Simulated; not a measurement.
# Two states of NiPtF5

```xyz
7
Lattice="4.8049 0.0454 -0.0058 -2.3631 4.3750 -0.0097 -2.3947 1.4297 4.7556" Properties=species:S:1:pos:R:3 pbc="T T T"
Ni   -0.0779    2.9418    2.3454
F    -0.9027    1.5996    3.4711
F     1.5851    2.8035    3.6303
F    -0.5490    4.3525    3.5410
F     0.9084    4.1900    1.2519
F    -1.5345    3.1533    1.1700
Pt   -2.3046    4.3619    0.0227
```

Method: PBE, with U_eff = 6.0 eV on Ni d (all-electron-ortho-atomic projectors); PAW, plane waves to 420 eV, 5×4×4 (shifted by 0.5, 0, 0 steps) mesh, fermi-dirac occupations (width 0.1 eV), atoms fixed. The cell carries a charge of -1 e on a uniform background.

State A: no moments (no spin polarisation). State B: Ni1 up (collinear spin).

Q: Compare the two self-consistent states.

A: State B is lower by 257.4 meV an atom at zero smearing; in free energy at this smearing B lies -249.8 meV an atom from A.

```tsv
state	free energy (meV/atom)	largest moment in a small sphere (μB)	net moment (μB/cell)	gap on mesh (eV)	pressure (GPa)	largest force (eV/Å)
A	249.8	0.00	0.00	metal	n/a	5.15
B	0.0	1.58	2.00	0.81	n/a	6.23
```

Origin: a cell with a point defect, so it need not be a known compound. Caveats: an odd or shifted mesh can miss the band edges, so this level's true gap may be smaller; no spin-orbit coupling, which can shift this gap by tenths of an eV; atoms or cell far from equilibrium; charged cell with a uniform background; gaps of Fe, Co and Ni magnets come out low on these datasets; the k mesh is coarse if the cell is a metal.

Cost: of two timed runs behind this (inputs of 7 atoms), the shorter needed 94 s of wall time and the longer 1.7 min, on one thread (processor not recorded). The program was a development build.
